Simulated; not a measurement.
## Two states of PdF₂

```
CELL_PARAMETERS angstrom
5.17812 0.00000 0.00000
0.00000 5.17812 0.00000
0.00000 0.00000 3.40385
ATOMIC_POSITIONS crystal
Pd 0.00000 0.00000 0.00000
Pd 0.50000 0.50000 0.50000
F 0.30400 0.30400 0.00000
F 0.69600 0.69600 0.00000
F 0.80400 0.19600 0.50000
F 0.19600 0.80400 0.50000
```

Method: r2SCAN; PAW, plane waves to 500 eV, 5×5×7 Γ-centred mesh, fermi-dirac occupations (width 0.1 eV), atoms fixed.

State A: Pd1 up, Pd2 up (collinear spin). State B: Pd1 down, Pd2 up (collinear spin).

Which state is lower, and how do they differ?

State B is lower by 35.8 meV an atom at zero smearing.

```json
{"state": "A", "free energy (meV/atom)": "35.5", "largest moment in a small sphere (μB)": "1.47", "net moment (μB/cell)": "3.99", "gap on mesh (eV)": "0.49", "pressure (GPa)": "-5.9", "largest force (eV/Å)": "0.11"}
{"state": "B", "free energy (meV/atom)": "0.0", "largest moment in a small sphere (μB)": "1.38", "net moment (μB/cell)": "0.00", "gap on mesh (eV)": "1.49", "pressure (GPa)": "-6.8", "largest force (eV/Å)": "0.02"}
```

Origin: a known structure type with other elements, at an estimated volume, so it need not be a known compound. Caveats: an odd or shifted mesh can miss the band edges, so this level's true gap may be smaller.

Timing: of two timed runs behind this (inputs of 6 atoms), the shorter took 80 s of wall time and the longer 5.8 min, on one thread (processor not recorded). The program was a development build.
